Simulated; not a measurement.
## Property card for TmGa3Hg3As2N4

All numbers below come from an electronic-structure code, DFT PBE, scalar-relativistic, plane waves, PAW, and for the lanthanide a 4f-in-core norm-conserving potential.

Plane waves to 690 eV, a k mesh through Γ of 10×4×4 on the computed 13-atom cell and Gaussian smearing (0.10 eV); no spin polarisation.

The structure is relaxed at this level of theory with its symmetry kept, and needn't be the ground state of this composition.

```
Tm Ga Hg As N
1.0
     3.36307    0.00000    0.00000
    -0.02651    8.24096    0.00000
    -0.31390   -2.68718    9.60858
Tm Ga Hg As N
1 3 3 2 4
Direct
  0.29569 0.82459 0.68871
  0.28265 0.21088 0.55780
  0.77338 0.85541 0.45033
  0.77789 0.45782 0.49454
  0.61098 0.75306 0.19135
  0.27787 0.25455 0.19021
  0.80920 0.40538 0.86599
  0.29669 0.15454 0.92940
  0.32387 0.68842 0.93740
  0.79019 0.31802 0.62837
  0.78462 0.69663 0.57457
  0.27821 0.97297 0.52953
  0.26913 0.35128 0.40607
```

(1) Kohn–Sham band gap?

(2) Density of states at the Fermi level?

(3) Orbital (Löwdin) character within 0.5 eV of the Fermi level?

Spin-orbit coupling is left out, which matters for the bands of heavy elements.

## Answers

(1) none (metal).

(2) 1.5 states/eV per cell.

(3) As 4p 69 %, N 2p 9 %, unprojected 5 %.

The cell was found from a structure generator's guess, not taken from experiment. Löwdin shares on free-atom orbitals overweight diffuse shells.

The lanthanide is trivalent by construction, without f bands, f moments or other valences.

Wall time of the runs with 13 atoms in the input, where recorded: PBE cell relaxation, 83 s on 8 threads; PBE single point (2 runs), 7.1 s to 3.7 min each on 5 to 8 threads. They ran on Intel Xeon 6975P-C (Granite Rapids). The times give a sense of scale, and aren't a controlled comparison. The hosts were shared, and the program was a development build.
